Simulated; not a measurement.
A plane-wave DFT run (scalar-relativistic PAW potentials unless the input names others): input and command.

```yaml
crystal:
  lattice:
    - [6.0241985125, 0.0, 0.0]
    - [0.0, 6.0241985125, 0.0]
    - [0.0, 0.0, 6.0241985125]
  atoms:
    - { symbol: "Y", position: [0.5, 0.0, 0.0] }
    - { symbol: "Y", position: [0.0, 0.5, 0.0] }
    - { symbol: "Y", position: [0.0, 0.0, 0.5] }
    - { symbol: Sb, position: [0.0, 0.5, 0.5] }
    - { symbol: Sb, position: [0.5, 0.0, 0.5] }
    - { symbol: Sb, position: [0.5, 0.5, 0.0] }
    - { symbol: Rh, position: [0.0, 0.0, 0.0] }
basis:
  ecutwfc: "44.1 Ry"
kpoints:
  mp_grid: { grid: [6, 6, 6] }
hamiltonian:
  xc: pbe
scf:
  occupations: { method: gaussian, width: 0.1 }
  eigensolver: { kind: davidson }
output:
  forces: true
  eigenvalues: true
  stress: true
```

```bash
dft run input.yaml --threads 1 --pin off --max-ram 2560MiB --backend cpu --events-out ev --progress --plain --runs-dir out
```

Abridged log:
```
Basis set: ecut = 600.01106672 eV, 7153 PW (Γ), exchange–correlation on 100×100×100 points (8 copies of the dense FFT grid, shifted against one another)
Bands: 57, of which v1, the nominal top of the filled ones, is band 48 counted from 1 (47 counted from 0)
Symmetry: 48 space group operations
k-points: 20 of 216
SCF iter   1: F=—  HF=-37405.211579 eV  |F-HF|=—  |Δ(HF+E_count)|=         —  Δρ=3.48e-3  dr2=5.55e-2  ethr=1.77e-3  ⟨swp⟩=6.7  Hψ=4582  notcnv=0
SCF iter   2: F=—  HF=-37405.211425 eV  |F-HF|=—  |Δ(HF+E_count)|=   1.54e-4  Δρ=3.70e-3  dr2=5.30e-2  ethr=5.84e-5  ⟨swp⟩=4.2  Hψ=2944  notcnv=0  defer=3
SCF iter   3: F=—  HF=-37405.206883 eV  |F-HF|=—  |Δ(HF+E_count)|=   4.54e-3  Δρ=8.03e-4  dr2=1.76e-3  ethr=1.46e-6  ⟨swp⟩=4.8  Hψ=4774  notcnv=0
SCF iter   4: F=—  HF=-37405.206716 eV  |F-HF|=—  |Δ(HF+E_count)|=   1.67e-4  Δρ=1.51e-4  dr2=6.84e-5  ethr=9.97e-7  ⟨swp⟩=4.0  Hψ=2454  notcnv=0
SCF iter   5: F=—  HF=-37405.206284 eV  |F-HF|=—  |Δ(HF+E_count)|=   4.32e-4  Δρ=5.61e-5  dr2=9.44e-6  ethr=3.86e-8  ⟨swp⟩=5.0  Hψ=3181  notcnv=0
SCF iter   6: F=—  HF=-37405.206283 eV  |F-HF|=—  |Δ(HF+E_count)|=   5.95e-7  Δρ=1.43e-5  dr2=8.00e-7  ethr=5.33e-9  ⟨swp⟩=3.3  Hψ=2724  notcnv=0
SCF iter   7: F=-37405.206283 eV  HF=-37405.206283 eV  |F-HF|=3.05e-8  |Δ(HF+E_count)|=   1.72e-7  Δρ=4.14e-6  dr2=5.68e-8  ethr=4.52e-10  ⟨swp⟩=4.3  Hψ=2597  notcnv=0
SCF 1 converged in 7 iterations: F = -37405.206283 eV  dr2 = 5.68e-8
  Residual-converged pass: ⟨swp⟩=3.8  Hψ=3017  notcnv=0  max |occ|·‖R‖ = 6.6e-6 eV (tolerance 6.7e-6 eV) dr2=5.80e-8  dr2_onsite=1.72e-9  max |Δocc| = 4.6e-9
SCF converged after 7 iterations
Free energy (F): -37405.206283 eV
Harris-Foulkes:  -37405.206283 eV  (|F-HF|=3.05e-8)
Internal energy: -37405.184834 eV  (E = F + TS)
E sigma→0 (E₀):  -37405.195558 eV
Entropy (-TS):   -0.021450 eV (-3.064 meV/atom)
Fermi energy:    8.766715 eV
--- Forces (eV/Å), atoms counted from 1 ---
  atom   1  Y      0.00000000     0.00000000     0.00000000
  atom   2  Y      0.00000000     0.00000000     0.00000000
  atom   3  Y      0.00000000     0.00000000     0.00000000
  atom   4  Sb     0.00000000     0.00000000     0.00000000
  atom   5  Sb     0.00000000     0.00000000     0.00000000
  atom   6  Sb     0.00000000     0.00000000     0.00000000
  atom   7  Rh     0.00000000     0.00000000     0.00000000
--- Stress (GPa, compression-positive) ---
       -0.001071       0.000000       0.000000
        0.000000      -0.001071       0.000000
        0.000000       0.000000      -0.001071
  P = ⅓ Tr σ = -0.0011 GPa (-0.011 kbar)
```

Apart from outputs, empty bands and the relaxation, which only the reference makes, the input differs from a reference run on usual settings in basis.ecutwfc: 420 → "44.1 Ry"; scf.eigensolver.kind: not typed → "davidson". The reference, at the same geometry, ended its own course with pressure 0.00 GPa, largest force 0.000 eV/Å, no gap on the mesh. This run converged in 7 SCF iterations with an energy at zero smearing 0.98 meV/atom below the reference's, pressure 0.00 GPa, largest force 0.000 eV/Å, no gap on the mesh.

Time: 41 s on 1 thread of Arm Neoverse V1, on a shared host, peak memory 0.69 GiB.